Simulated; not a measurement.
Two states of KMnF3

```
CELL_PARAMETERS angstrom
4.17503 -0.04858 0.00886
-0.04858 4.51423 0.05388
0.00886 0.05388 4.16582
ATOMIC_POSITIONS crystal
Mn 0.51264 0.48265 0.54710
F 0.01964 0.51069 0.52502
F 0.53521 0.98838 0.53191
F 0.46058 0.54287 0.03743
K 0.00167 0.96894 0.01205
```

Single point with PBE. Cutoff 420 eV, PAW datasets, 4×4×4 (shifted by 0.5, 0.5, 0 steps) k mesh, fermi-dirac filling (width 0.1 eV).

State A: no moments (no spin polarisation). State B: Mn1 up (collinear spin).

Problem. Which state is lower, and how do they differ?

Solution. State B is lower by 634.1 meV an atom at zero smearing; in free energy at this smearing B lies -608.1 meV an atom from A.

```csv
state,free energy (meV/atom),largest moment in a small sphere (μB),net moment (μB/cell),gap on mesh (eV),pressure (GPa),largest force (eV/Å)
A,608.1,0.00,0.00,metal,-8.9,0.82
B,0.0,4.13,5.00,1.88,-0.9,0.54
```

Origin: a strained cell with displaced atoms, so it need not be a known compound. Caveats: an odd or shifted mesh can miss the band edges, so this level's true gap may be smaller; odd electron count without spin polarisation, so a magnetic state may lie lower; the k mesh is coarse if the cell is a metal.

Run times: of two timed runs behind this (inputs of 5 atoms), the shorter took 46 s of wall time and the longer 59 s, on one thread (processor not recorded). The program was a development build.
